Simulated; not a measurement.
**Si₄IrPd under compression: one row to predict**

The cell was found from a proposed guess, not taken from experiment.

Theory: DFT PBE, scalar-relativistic, plane waves, PAW. Plane waves to 420 eV, an 8×8×6 mesh through Γ for the 6-atom cell and 0.10 eV Gaussian smearing; no spin polarisation.

```cif
data_structure
_symmetry_space_group_name_H-M 'P4/mmm'
_symmetry_Int_Tables_number 123
_cell_length_a 4.0841
_cell_length_b 4.0841
_cell_length_c 5.7032
_cell_angle_alpha 90.000
_cell_angle_beta 90.000
_cell_angle_gamma 90.000
_cell_volume 95.13
loop_
_atom_site_label
_atom_site_type_symbol
_atom_site_symmetry_multiplicity
_atom_site_Wyckoff_symbol
_atom_site_fract_x
_atom_site_fract_y
_atom_site_fract_z
_atom_site_occupancy
Si1 Si 4 i 0.00000 0.50000 0.75380 1
Pd1 Pd 1 d 0.50000 0.50000 0.50000 1
Ir1 Ir 1 a 0.00000 0.00000 0.00000 1
```

The cell was set to several volumes, with shape and atoms relaxed at each where symmetry leaves them free. Pressure is positive in compression, and energies count from the lowest row. No row has a gap on its mesh.

```
row  V (Å³/atom)  P (GPa)  ΔE (meV/atom)
  1       13.952    26.43          138.3
  2       14.428    17.96           72.7
  3       14.903        ?              ?
  4       15.379     4.96            7.1
  5       15.854     0.00            0.0
  6       16.330    -4.17            6.3
  7       16.806    -7.74           24.2
  8       17.440   -11.53           62.7
```

Problem. Find B = −V·ΔP/ΔV from rows 4 and 6 and from rows 1 and 2, and from the two its slope B′ and its value B0 at zero pressure.

Solution. Rows 4 and 6 give −(15.379 + 16.330)/2 × (-4.17 − (4.96))/(16.330 − 15.379) = 152.2 GPa at a mean pressure of 0.40 GPa. Rows 1 and 2 give −(13.952 + 14.428)/2 × (17.96 − (26.43))/(14.428 − 13.952) = 252.5 GPa at a mean pressure of 22.20 GPa. So B′ = (252.5 − 152.2)/(22.20 − (0.40)) = 4.60 and B0 = 152.2 − 4.60 × (0.40) = 150.4 GPa. A third-order Birch–Murnaghan fit to all the energies gives B0 = 152.0 GPa and B′ = 4.8.

Problem. Estimate the pressure and energy of row 3.

Solution. From row 5, V0 = 15.854 × (1 + (0.00)/150.4) = 15.854 Å³/atom. Murnaghan's form P = (B0/B′)·[(V0/V)^B′ − 1] gives (150.4/4.60) × [(15.854/14.903)^4.60 − 1] = 10.76 GPa; the computed pressure is 10.87 GPa, so the estimate is off by -0.11 GPa. The work of compression from row 4, with the mean of the two pressures, gives ΔE = 7.1 + (10.76 + 4.96)/2 × (15.379 − 14.903)/160.2 × 1000 = 30.5 meV/atom (1 eV/Å³ = 160.2 GPa); the computed value is 30.3 meV/atom.

Spin–orbit coupling, which can matter for Ir, is left out. All volumes keep the k mesh of the relaxed cell. A later test with randomly moved atoms came back to the same energy, though modes that don't fit the test's cell weren't probed.

Wall times with 6 atoms in the input, where recorded: PBE cell relaxation (2 runs), 5.8 to 38 s each; PBE fixed-volume relaxation (7 runs), 17 to 32 s each. They ran on one thread of Intel Xeon 6975P-C (Granite Rapids). Launch command: `dft run input.yaml --threads 1 --pin off --max-ram 2560MiB --backend cpu --events-out ev --progress --plain --runs-dir out`. This isn't a like-for-like benchmark. The hosts were shared with other jobs. The program was a development build.
